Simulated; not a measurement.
The calculation used DFT PBE, scalar-relativistic, plane waves, PAW. Cutoff 420 eV, Γ-centred meshes of about 0.25 Å⁻¹ or finer for metals and 0.3 Å⁻¹ for insulators (2π included), Gaussian smearing. No spin polarisation.

Relaxed structures of Ag2PdS2, with energies over the first row. Coordination counts S atoms around Ag and Pd (those within 1.25 times the shortest such distance or 1.15 times the sum of covalent radii; a plus sign parts nearer from farther groups; a slash parts the counts of unlike sites).

```tsv
#	form	sites	V (Å³/atom)	coordination	ΔE (meV/atom)
1	Immm	Ag 4j; Pd 2a; S 4h	18.3	Ag 6, Pd 4	0
2	P-3m1	Ag 2d; Pd 1a; S 2d	18.3	Ag 3, Pd 6	32
3	I-4m2	Ag 2c, 2a; Pd 2d; S 4e	21.8	Ag 2/4, Pd 4	45
4	P4/mbm	Ag 4h; Pd 2a; S 4g	18.0	Ag 2+4, Pd 4	46
5	Pmmn	Ag 4e; Pd 2b; S 4e	21.1	Ag 4, Pd 2	81
```

A further structure, relaxed alike:

```yaml
crystal:
  lattice:
    - [5.20390, 0.00000, 0.00000]
    - [0.00000, 10.70152, 0.00000]
    - [0.00000, 0.00000, 3.49226]
  atoms:
    - { symbol: Ag, position: [0.97302, 0.63311, 0.00000] }
    - { symbol: Ag, position: [0.02698, 0.36689, 0.00000] }
    - { symbol: Ag, position: [0.47302, 0.86689, 0.50000] }
    - { symbol: Ag, position: [0.52698, 0.13311, 0.50000] }
    - { symbol: Pd, position: [0.00000, 0.00000, 0.50000] }
    - { symbol: Pd, position: [0.50000, 0.50000, 0.00000] }
    - { symbol: S, position: [0.86486, 0.86575, 0.00000] }
    - { symbol: S, position: [0.13514, 0.13425, 0.00000] }
    - { symbol: S, position: [0.36486, 0.63425, 0.50000] }
    - { symbol: S, position: [0.63514, 0.36575, 0.50000] }
```

**Question.** Where does it fall in the ranking, and at what energy?

**Answer.** It is the lowest, 81 meV/atom below row 1, with space group Pnnm (No. 58) and 19.4 Å³/atom. Counting S atoms around Ag and Pd, this cell has Ag 3, Pd 4 and row 1 has Ag 6, Pd 4. Around Ag lie 3 S at 2.55–2.68 Å, 1 Pd at 2.84 Å, 1 Ag at 2.86 Å and 1 Pd at 3.09 Å; Pd is surrounded by 4 S at 2.37 Å, 2 Ag at 2.84 Å and 2 Ag at 3.09 Å; S has 2 Pd at 2.37 Å and 3 Ag at 2.55–2.68 Å.

The k mesh leaves some 4 meV/atom of noise in the energy of each metallic cell. Trial moments fell under 0.15 μB along the way in Immm, P-3m1, I-4m2, P4/mbm and Pmmn; another start might hold them. With atoms moved at random, the further cell came back. Row 1, row 2, row 3, row 4 and row 5 had no clear such test and can be saddle points. Some types were kept out of the candidates beforehand, so the set may lack a known form.

Wall time of the runs with 5 to 10 atoms in the input, where recorded: PBE single point (10 runs), 8 to 57 s each; PBE cell relaxation (6 runs), 52 s to 5.6 min each. They ran on one thread of Intel Xeon Platinum 8488C (Sapphire Rapids). Launch command: `dft run input.yaml --threads 1 --pin off --max-ram 2560MiB --backend cpu --events-out ev --progress --plain --runs-dir out`. This isn't a like-for-like benchmark. The hosts were shared, and the program was a development build.
